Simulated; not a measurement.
# Photoemission of Ti on a ZnO sheet in every 6 sites

What would XPS and angle-resolved spectra of Ti on a ZnO sheet in every 6 sites look like?

Program: an electronic-structure code. Level of theory: DFT, r2SCAN, plane-wave PAW, default files, scalar-relativistic. Results are calculated unless marked as measured.

## 1. The structure

The cell holds 2 atoms: 1 Zn and 1 O. Cell: a = 3.290 Å, b = 3.290 Å, c = 16.000 Å, α = 90.0°, β = 90.0°, γ = 120.0°. It derives from ZnO. Vacuum lies along c.

## 2. The plain sheet

The plain sheet, as typed and not relaxed, is the reference.

input.yaml reads:

```yaml
crystal:
  lattice:
    - [3.29, 0.0, 0.0]
    - [-1.645, 2.8492235785, 0.0]
    - [0.0, 0.0, 16.0]
  atoms:
    - { symbol: Zn, position: [0.3333333333, 0.6666666667, 0.5] }
    - { symbol: O, position: [0.6666666667, 0.3333333333, 0.5] }
kpoints:
  mp_grid: { grid: [24, 24, 1] }
  band_path:
    path:
      - [0.3333333333333, 0.3333333333333, 0.0]
      - [0.0, 0.0, 0.0]
      - [0.5, 0.0, 0.0]
      - [0.3333333333333, 0.3333333333333, 0.0]
    npoints: 20
scf:
  occupations: { method: fermi_dirac, width: 0.03 }
  n_extra_bands: 8
hamiltonian:
  xc: r2scan
  pseudopotentials: { kind: paw }
output:
  forces: true
  write_potential: true
  volumetric_format: []
  dos:
    projected: true
    de: 0.05
    e_range: [-30, 12]
    method: { smearing: { sigma: 0.1, scheme: gaussian } }
  fatbands: true
```

Run with:

```
dft run input.yaml --threads 4 --pin off --max-ram 12288MiB --backend cpu --events-out ev --progress --plain --runs-dir out
```

Numbers of over 12 decimals in the logs are rounded to 6 here.

Log:

```text
scf.n_extra_bands = 8 over 9 filled bands (N_el = 18.0): the run solves 17 bands
Engine: dft, aarch64-unknown-linux-gnu
Pseudopotentials: kind: paw
Pseudopotential: Zn, paw, valence charge 12, recommended cutoff 500 eV (meta_gga), Zn.paw
Pseudopotential: O, paw, valence charge 6, recommended cutoff 500 eV (meta_gga), O.paw
Functional definition: r2SCAN
  parameter k0 = 0.174
  parameter k1 = 0.065
  parameter a1 = 4.9479
  exchange = r2scan_x(k0 = k0, k1 = k1, a1 = a1)
  correlation = r2scan_c
Crystal: 2 atoms, lattice volume = 149.983 Å³
Basis set: ecut = 500 eV, 3725 PW (Γ), exchange–correlation on 96×96×480 points (64 copies of the dense FFT grid, shifted against one another)
Bands: 17, of which v1, the nominal top of the filled ones, is band 9 counted from 1 (8 counted from 0)
Symmetry: 12 space group operations
Space group: P-6m2 (ITA 187), of the structure as read, at distance tolerance 5.3e-5 Å
k-points: 61 of 576 (time reversal used)
Non-local potential: Zn, projectors of the file, l = 0: 2, l = 1: 2, l = 2: 3, l = 3: 1
Non-local potential: O, projectors of the file, l = 0: 2, l = 1: 2, l = 2: 1
PAW form: soft (Blöchl's): semilocal exchange-correlation on the pseudo side does not see the compensation charge
PAW frozen core: Zn, regenerated for the run's functional (the file was generated under x = pbe(κ = 0.804, μ = 0.219515), c = pbe(β = 0.066725))
PAW frozen core: O, regenerated for the run's functional (the file was generated under x = pbe(κ = 0.804, μ = 0.219515), c = pbe(β = 0.066725))
PAW one-centre angular grid: Zn, 590 points (default); XC on 261 of its mesh's 2673 points in the sphere
PAW one-centre angular grid: O, 302 points (default); XC on 160 Gauss nodes
Initial density: superposition of atomic densities (neutral atoms: chi_scale 0, normalization atom), corrected by the library's trained network
Initial wavefunctions: pseudopotential atomic-orbital guess
Functional: x = r2scan, c = r2scan; τ floored in thin density (d = 2e-4 eV/Å³)
SCF iter   1: F=—  HF=-3894.237857 eV  |F-HF|=—  |Δ(HF+E_count)|=         —  Δρ=9.89e-3  dr2=7.65e-2  dr2_τ=4.88e-2  ethr=1.77e-3  ⟨swp⟩=5.9  Hψ=5765  notcnv=0  defer=8
preconditioner: auto → none  [insulator: Δε(μ)=2.296 eV  Ē_g=14.504 eV  σ=0.030 eV  W_gap=1.00  n_scr=8 (ndim 8)  ℏωp=12.9 eV  f_vac=0.768  D(μ)=0.00/eV (n_scr^D=0)  ε∞_Penn≈1.8]
SCF iter   2: F=—  HF=-3894.241845 eV  |F-HF|=—  |Δ(HF+E_count)|=   3.99e-3  Δρ=2.43e-3  dr2=5.25e-3  dr2_τ=7.88e-4  ethr=4.25e-4  ⟨swp⟩=2.4  Hψ=2404  notcnv=0  defer=139
SCF iter   3: F=—  HF=-3894.237515 eV  |F-HF|=—  |Δ(HF+E_count)|=   4.33e-3  Δρ=1.71e-3  dr2=1.74e-3  dr2_τ=5.07e-5  ethr=2.92e-5  ⟨swp⟩=2.0  Hψ=1735  notcnv=0  defer=139
SCF iter   4: F=—  HF=-3894.238003 eV  |F-HF|=—  |Δ(HF+E_count)|=   4.88e-4  Δρ=3.91e-4  dr2=2.11e-4  dr2_τ=2.49e-5  ethr=9.65e-6  ⟨swp⟩=3.2  Hψ=1774  notcnv=0  defer=139
SCF iter   5: F=—  HF=-3894.237992 eV  |F-HF|=—  |Δ(HF+E_count)|=   1.16e-5  Δρ=8.58e-5  dr2=1.33e-5  dr2_τ=1.05e-6  ethr=1.17e-6  ⟨swp⟩=2.2  Hψ=1741  notcnv=0  defer=139
SCF iter   6: F=—  HF=-3894.238001 eV  |F-HF|=—  |Δ(HF+E_count)|=   9.87e-6  Δρ=2.95e-5  dr2=5.97e-7  dr2_τ=7.78e-8  ethr=7.37e-8  ⟨swp⟩=2.5  Hψ=1388  notcnv=0  defer=139
SCF iter   7: F=-3894.238002 eV  HF=-3894.238002 eV  |F-HF|=3.45e-8  |Δ(HF+E_count)|=   1.86e-7  Δρ=8.80e-6  dr2=7.13e-8  dr2_τ=2.99e-9  ethr=5.56e-10  ⟨swp⟩=14.1  Hψ=7740  notcnv=0
SCF 1 converged in 7 iterations: F = -3894.238002 eV  dr2 = 7.13e-8
  greatest PAW one-centre occupation: 0.988 electrons in one spin orbital (limit 2), on the Zn atom at site 0 (counted from 0), in its partial waves of l = 2
NSCF: frozen V_eff on 61 k-points
WARN: The output density's exchange-correlation potential varies sharply where the density is thin. Do not read a vacuum level from v_tot or v_xc, or from such a field of the output density. On a cell that repeats whose density bears no net charge and no dipole along the vacuum's axis use v_es (v_loc + v_h of the components); under efield.dipole_correction with no amplitude use v_es + v_field, which holds any externa [...]
SCF converged after 7 iterations
Free energy (F): -3894.238002 eV
Harris-Foulkes:  -3894.238002 eV  (|F-HF|=3.45e-8)
Internal energy: -3894.238002 eV  (E = F + TS)
E sigma→0 (E₀):  -3894.238002 eV
Fermi energy:    -2.400808 eV
--- Per-component energies (eV) ---
  E_band       = -162.918036
  E_kinetic    = 304.187265
  E_local      = -8829.175591  (includes V_loc(G=0)·N_el)
  E_nonlocal   = 669.468343
  E_hartree    = 4145.665638
  E_xc         = -195.273084
  E_vxc        = -156.800638  (∫ρ·V_xc dr)
  E_paw        = -2012.770575  (= ΣΔE_a)
  E_vpaw       = -451.837250  (= ΣTr[D̂ρ^β])
  E_aug_tail   = 0.000937  (compensation charges beyond the density's cutoff)
  E_vtau       = 9.913145  (kinetic-family band-sum trace: ∫τ·v_τ [+ j·A + Jᵃ·Aᵃ] dr)
  E_ewald      = 2023.873626
  E_core_change = -0.214560  (= ΣΔE_core)
  E_smearing   = -0.000000  (= −TS)
  E_closure    = -0.000000  (closes the sum)
  Σ components = -3894.238002   (vs F -3894.238002, Δ=0.00e0)
--- Forces (eV/Å), atoms counted from 1 ---
  atom   1  Zn     0.00000000     0.00000000     0.00000000
  atom   2  O      0.00000000    -0.00000000     0.00000000
  max |Σ_I F_I| component: 3.89e-16 eV/Å
--- Band table (eV; the first three rows and the last of 61) ---
  k-point 0: bands = [... 5 lower, -8.3023, -6.0463, -3.4503, -3.4503, -1.3932, 1.4912, 1.9884, 3.1850, ... 4 higher]
  k-point 1: bands = [... 5 lower, -8.3029, -6.0163, -3.5563, -3.4807, -1.2875, 1.5126, 2.0225, 3.2214, ... 4 higher]
  k-point 2: bands = [... 5 lower, -8.3049, -5.9299, -3.8276, -3.5698, -1.0165, 1.5761, 2.1246, 3.3303, ... 4 higher]
  k-point 60: bands = [... 5 lower, -7.6476, -7.1956, -7.1048, -4.2675, 3.8938, 4.3759, 5.9316, 6.5293, ... 4 higher]
```

Wall time 15 s (4 threads of Arm Neoverse V1, shared host); peak memory 0.73 GiB.

Numbers from this step:

```yaml
free_energy: -3894.2380 eV
fermi_energy: -2.401 eV
symmetry_operations: 12
gap_on_the_k_mesh: 2.057 eV
zero_of_energy: valence-band maximum
share_of_occupied_states_in_no_projected_shell: 0.0092 of the occupied states in the window
gap_on_the_path: 2.057 eV
least_direct_gap_on_the_path: 2.057 eV
valence_top_on_path: 0 eV
ionisation_potential_upper_face: 5.383 eV
upper_vacuum_level_less_the_lowest_empty_level_kohn_sham_affinity: 3.326 eV
ionisation_potential_lower_face: 5.383 eV
```

Electronic bands along the path, in eV, zero at the valence-band maximum; v1 is the highest filled band, c1 the lowest empty one:

| point | v4 | v3 | v2 | v1 | c1 | c2 | c3 |
| --- | --- | --- | --- | --- | --- | --- | --- |
| K | -4.20 | -3.75 | -3.65 | -0.82 | 7.34 | 7.83 | 9.38 |
| halfway | -4.79 | -2.28 | -1.59 | -1.36 | 4.65 | 5.85 | 7.04 |
| Γ | -4.85 | -2.60 | 0.00 | 0.00 | 2.06 | 4.94 | 5.44 |
| halfway | -4.81 | -2.01 | -1.78 | -0.90 | 4.12 | 5.64 | 6.64 |
| M | -4.65 | -3.77 | -1.88 | -1.00 | 6.57 | 6.71 | 8.19 |
| halfway | -4.57 | -3.81 | -2.58 | -0.91 | 6.96 | 7.21 | 8.52 |
| K | -4.20 | -3.75 | -3.65 | -0.82 | 7.34 | 7.83 | 9.38 |

Of the projections kept (Zn1, O2, not projected), the largest for each band there; the rest of the weight can lie on other orbitals:

| point | v4 | v3 | v2 | v1 | c1 | c2 | c3 |
| --- | --- | --- | --- | --- | --- | --- | --- |
| K | Zn1 0.96 | O2 0.83 | Zn1 0.56 | O2 0.88 | not projected 1.00 | Zn1 0.68 | not projected 0.97 |
| Γ | Zn1 1.00 | O2 0.94 | O2 0.71 | O2 0.71 | Zn1 0.77 | not projected 0.97 | not projected 0.99 |
| M | Zn1 0.94 | Zn1 0.68 | O2 0.76 | O2 0.88 | Zn1 0.51 | not projected 1.00 | not projected 0.78 |
| K | Zn1 0.96 | O2 0.83 | Zn1 0.56 | O2 0.88 | not projected 1.00 | Zn1 0.68 | not projected 0.97 |

From the valence-band maximum. Table of planar mean, electrostatic potential by z:

| z (Å) | planar mean, electrostatic potential (eV) |
| --- | --- |
| 0.0 | 5.38 |
| 0.5 | 5.38 |
| 1.0 | 5.38 |
| 1.5 | 5.38 |
| 2.0 | 5.38 |
| 2.5 | 5.38 |
| 3.0 | 5.38 |
| 3.5 | 5.38 |
| 4.0 | 5.38 |
| 4.5 | 5.38 |
| 5.0 | 5.38 |
| 5.5 | 5.36 |
| 6.0 | 5.30 |
| 6.5 | 5.00 |
| 7.0 | 3.53 |
| 7.5 | -4.79 |
| 8.0 | -12.6 |
| 8.5 | -4.79 |
| 9.0 | 3.53 |
| 9.5 | 5.00 |
| 10.0 | 5.30 |
| 10.5 | 5.36 |
| 11.0 | 5.38 |
| 11.5 | 5.38 |
| 12.0 | 5.38 |
| 12.5 | 5.38 |
| 13.0 | 5.38 |
| 13.5 | 5.38 |
| 14.0 | 5.38 |
| 14.5 | 5.38 |
| 15.0 | 5.38 |
| 15.5 | 5.38 |

Recipe: projected DOS times atomic cross section and asymmetry factor (unpolarised light, 54.7° from the beam), occupied states only, Fermi edge at 300 K, a Lorentzian width of 0.1 eV growing by 0 eV per eV of binding energy, and a resolution of 0.15 eV. Each atom is damped by exp[−depth/(λ cos θ)], θ = 0° from the normal, λ from the universal curve. Curves are cut 10 eV under the photon energy, above any shell that the free atom's threshold puts out of reach, or at the lower edge of the window: 11.2 eV at 21.2 eV, 20.2 eV at 60 eV, 20.2 eV at 1486.7 eV and 20.2 eV at 9251.7 eV. Matrix elements of the solid and inelastic losses aren't modelled, nor non-dipole terms, which matter above 3 keV.

Share of each shell in the spectrum's area (%), by photon energy:

| shell | 21.2 eV | 60 eV | 1486.7 eV | 9251.7 eV |
| --- | --- | --- | --- | --- |
| Zn 4s | 0.0 | 0.2 | 1.7 | 20.2 |
| Zn 3d | 20.8 | 62.3 | 82.4 | 37.8 |
| O 2s | 0.0 | 5.1 | 13.2 | 40.2 |
| O 2p | 79.0 | 32.4 | 2.6 | 1.3 |

## 3. Relaxing the atoms

System of this step: TiZn3O3. The cell holds 7 atoms: 1 Ti, 3 Zn and 3 O. Cell: a = 5.698 Å, b = 5.698 Å, c = 16.066 Å, α = 90.0°, β = 90.0°, γ = 120.0°. It derives from ZnO. How the cell was made: modified sheet; group set above the sheet; group: Ti. Vacuum lies along c.

The cut or typed positions aren't at rest, and spectra shift with geometry, so the relaxation comes first. A dipole correction cancels the field between unlike faces.

input.yaml reads:

```yaml
crystal:
  lattice:
    - [4.935, 2.8492235785, 0.0]
    - [-4.935, 2.8492235785, 0.0]
    - [0.0, 0.0, 16.0661911517]
  atoms:
    - { symbol: Ti, position: [0.334262955, 0.664685168, 0.564302458], spin: 1.0 }
    - { symbol: Zn, position: [0.329707767, 0.323504366, 0.437073023], spin: 0.3 }
    - { symbol: Zn, position: [0.664612288, 0.999671365, 0.436481381], spin: 0.3 }
    - { symbol: O, position: [0.0006747, 0.335195879, 0.436459948] }
    - { symbol: O, position: [0.338977822, 0.995544186, 0.436353441], spin: 0.3 }
    - { symbol: Zn, position: [0.996319598, 0.66912604, 0.435874875], spin: 0.3 }
    - { symbol: O, position: [0.664480682, 0.665335659, 0.435697542] }
magnetization:
  spin_polarized: true
kpoints:
  mp_grid: { grid: [6, 6, 1] }
scf:
  occupations: { method: fermi_dirac, width: 0.03 }
  n_extra_bands: 8
hamiltonian:
  xc: r2scan
  pseudopotentials: { kind: paw }
output:
  forces: true
  write_potential: true
  volumetric_format: []
efield:
  axis: 3
  dipole_correction: true
relax:
  f_tol: 0.03
  max_steps: 45
```

Log:

```text
Warning: the band count 41 (scf.n_extra_bands) hosts the net moment |M| = 2.2000 μB (N_el = 66) but caps the reachable moment at 2·n_bands − N_el = 16.0000 μB, below the 42 bands that the automatic rule leaves for it — a moment growing past the seed, or the majority channel's smearing tail, pins there with fewer empty majority states than that count leaves; raise or omit scf.n_extra_bands unless the cap is intended
scf.n_extra_bands = 8 over 33 filled bands (N_el = 66.0): the run solves 41 bands
Engine: dft, aarch64-unknown-linux-gnu
Pseudopotentials: kind: paw
Pseudopotential: Ti, paw, valence charge 12, recommended cutoff 500 eV (meta_gga), Ti.paw
Pseudopotential: Zn, paw, valence charge 12, recommended cutoff 500 eV (meta_gga), Zn.paw
Pseudopotential: O, paw, valence charge 6, recommended cutoff 500 eV (meta_gga), O.paw
Functional definition: r2SCAN
  parameter k0 = 0.174
  parameter k1 = 0.065
  parameter a1 = 4.9479
  exchange = r2scan_x(k0 = k0, k1 = k1, a1 = a1)
  correlation = r2scan_c
Crystal: 7 atoms, lattice volume = 451.811 Å³
Basis set: ecut = 500 eV, 11501 PW (Γ), exchange–correlation on 180×180×480 points (64 copies of the dense FFT grid, shifted against one another)
Bands: 41, of which v1, the nominal top of the filled ones, is band 33 counted from 1 (32 counted from 0)
Symmetry: 1 space group operations
k-points: 20 of 36 (time reversal used)
Non-local potential: Ti, projectors of the file, l = 0: 3, l = 1: 2, l = 2: 3, l = 3: 1
Non-local potential: Zn, projectors of the file, l = 0: 2, l = 1: 2, l = 2: 3, l = 3: 1
Non-local potential: O, projectors of the file, l = 0: 2, l = 1: 2, l = 2: 1
PAW form: soft (Blöchl's): semilocal exchange-correlation on the pseudo side does not see the compensation charge
PAW frozen core: Ti, regenerated for the run's functional (the file was generated under x = pbe(κ = 0.804, μ = 0.219515), c = pbe(β = 0.066725))
PAW frozen core: Zn, regenerated for the run's functional (the file was generated under x = pbe(κ = 0.804, μ = 0.219515), c = pbe(β = 0.066725))
PAW frozen core: O, regenerated for the run's functional (the file was generated under x = pbe(κ = 0.804, μ = 0.219515), c = pbe(β = 0.066725))
PAW one-centre angular grid: Ti, 590 points (default); XC on 160 Gauss nodes
PAW one-centre angular grid: Zn, 590 points (default); XC on 261 of its mesh's 2673 points in the sphere
PAW one-centre angular grid: O, 302 points (default); XC on 160 Gauss nodes
Initial density: superposition of atomic densities (neutral atoms: chi_scale 0, normalization atom)
Starting moments: Σ|m| = 2.2 μB on 5 of 7 sites
Initial wavefunctions: pseudopotential atomic-orbital guess
Functional: x = r2scan, c = r2scan; τ floored in thin density (d = 2e-4 eV/Å³)
[...]
SCF iter  11: F=—  HF=-14183.516955 eV  |F-HF|=—  |Δ(HF+E_count)|=   2.42e-3  Δρ=2.56e-4 (↑2.56e-4 ↓1.53e-4)  dr2=6.21e-4  dr2_τ=6.10e-6  dr2_m=3.09e-5  M=3.611 μB ∫|m|=3.653 μB  β_m=1.00  ethr=1.93e-6  p=-0.037 e·Å  D=-1.49e-2 V/Å  ΔV_dip=0.24 eV  dr2_dipole=5.10e-5  V_vac-E_F(+/−)=3.48/3.24 eV  ⟨swp⟩=3.3  Hψ=3419  notcnv=0  defer=85  κ⁻¹=2.2e-5(r=8)
SCF iter  12: F=—  HF=-14183.517589 eV  |F-HF|=—  |Δ(HF+E_count)|=   6.34e-4  Δρ=1.38e-4 (↑1.38e-4 ↓1.27e-4)  dr2=3.54e-4  dr2_τ=2.86e-6  dr2_m=4.01e-6  M=3.611 μB ∫|m|=3.653 μB  β_m=1.00  ethr=9.41e-7  p=-0.035 e·Å  D=-1.41e-2 V/Å  ΔV_dip=0.23 eV  dr2_dipole=9.65e-5  V_vac-E_F(+/−)=3.47/3.24 eV  ⟨swp⟩=2.8  Hψ=3331  notcnv=0  defer=85  κ⁻¹=7.7e-5(r=8)
SCF iter  13: F=—  HF=-14183.518043 eV  |F-HF|=—  |Δ(HF+E_count)|=   4.54e-4  Δρ=6.50e-5 (↑5.91e-5 ↓6.50e-5)  dr2=7.45e-5  dr2_τ=6.24e-7  dr2_m=4.58e-6  M=3.611 μB ∫|m|=3.652 μB  β_m=1.00  ethr=5.37e-7  p=-0.029 e·Å  D=-1.16e-2 V/Å  ΔV_dip=0.19 eV  dr2_dipole=9.50e-7  V_vac-E_F(+/−)=3.44/3.25 eV  ⟨swp⟩=3.1  Hψ=3300  notcnv=0  defer=85  κ⁻¹=1.3e-4(r=8)
SCF iter  14: F=—  HF=-14183.518345 eV  |F-HF|=—  |Δ(HF+E_count)|=   3.03e-4  Δρ=3.73e-5 (↑3.73e-5 ↓2.56e-5)  dr2=2.10e-5  dr2_τ=1.55e-7  dr2_m=1.23e-6  M=3.611 μB ∫|m|=3.653 μB  β_m=1.00  ethr=1.13e-7  p=-0.027 e·Å  D=-1.10e-2 V/Å  ΔV_dip=0.18 eV  dr2_dipole=3.30e-8  V_vac-E_F(+/−)=3.43/3.26 eV  ⟨swp⟩=3.0  Hψ=3213  notcnv=0  defer=85  κ⁻¹=1.1e-4(r=8)
SCF iter  15: F=-14183.518482 eV  HF=-14183.518433 eV  |F-HF|=4.98e-5  |Δ(HF+E_count)|=   8.71e-5  Δρ=2.79e-5 (↑2.79e-5 ↓1.85e-5)  dr2=9.32e-6  dr2_τ=9.50e-8  dr2_m=1.94e-7  M=3.611 μB ∫|m|=3.653 μB  ethr=3.19e-8  p=-0.027 e·Å  D=-1.08e-2 V/Å  ΔV_dip=0.17 eV  dr2_dipole=2.06e-7  V_vac-E_F(+/−)=3.43/3.26 eV  ⟨swp⟩=8.8  Hψ=13260  notcnv=0
SCF 1 converged in 15 iterations: F = -14183.518482 eV  dr2 = 9.32e-6
[...]
relax step   1: F+E_penalty+E_count = -14183.51848233 eV  Δ(F+E_penalty+E_count) = +0.000e0 eV  max|allowed force component| = 9.191e-1 eV/Å  Δτ_max = 0.0000 Å  (15 SCF iters, dr2 threshold 2.25e-5 eV, accepted)
[...]
relax step   2: F+E_penalty+E_count = -14183.59069561 eV  Δ(F+E_penalty+E_count) = -7.221e-2 eV  max|allowed force component| = 7.337e-1 eV/Å  Δτ_max = 0.0766 Å  (7 SCF iters, dr2 threshold 5.28e-5 eV, accepted)
[...]
relax step   5: F+E_penalty+E_count = -14183.89583909 eV  Δ(F+E_penalty+E_count) = -3.333e-2 eV  max|allowed force component| = 3.678e-1 eV/Å  Δτ_max = 0.1473 Å  (19 SCF iters, dr2 threshold 4.25e-6 eV, accepted)
[...]
relax step  10: F+E_penalty+E_count = -14186.04966228 eV  Δ(F+E_penalty+E_count) = -8.297e-2 eV  max|allowed force component| = 2.083e0 eV/Å  Δτ_max = 0.1952 Å  (13 SCF iters, dr2 threshold 1.00e-4 eV, accepted)
[...]
relax step  15: F+E_penalty+E_count = -14186.80645889 eV  Δ(F+E_penalty+E_count) = -9.751e-2 eV  max|allowed force component| = 4.532e-1 eV/Å  Δτ_max = 0.1954 Å  (10 SCF iters, dr2 threshold 1.00e-4 eV, accepted)
[...]
relax step  20: F+E_penalty+E_count = -14187.08147728 eV  Δ(F+E_penalty+E_count) = -9.881e-2 eV  max|allowed force component| = 4.672e-1 eV/Å  Δτ_max = 0.1951 Å  (10 SCF iters, dr2 thre
```

Wall time 35 min (4 threads); peak memory 2.3 GiB.

The run was cut off at its time limit.

(Continued in part 2 of 3.)

[Logs are printed without paths, hosts, clocks, repeated set-up lines and the standing remarks that a program may print on its own settings, such as how far it seeks lower states.]

[Hosts, paths, dates, database ids (printed as entryN), source tags and the programs' standing remarks are cut or masked in the printed files.]

[Maps of the electrostatic potential energy from the program leave out the sawtooth potential of an applied field or a dipole correction, so their vacuum need not be flat; work functions include it.]
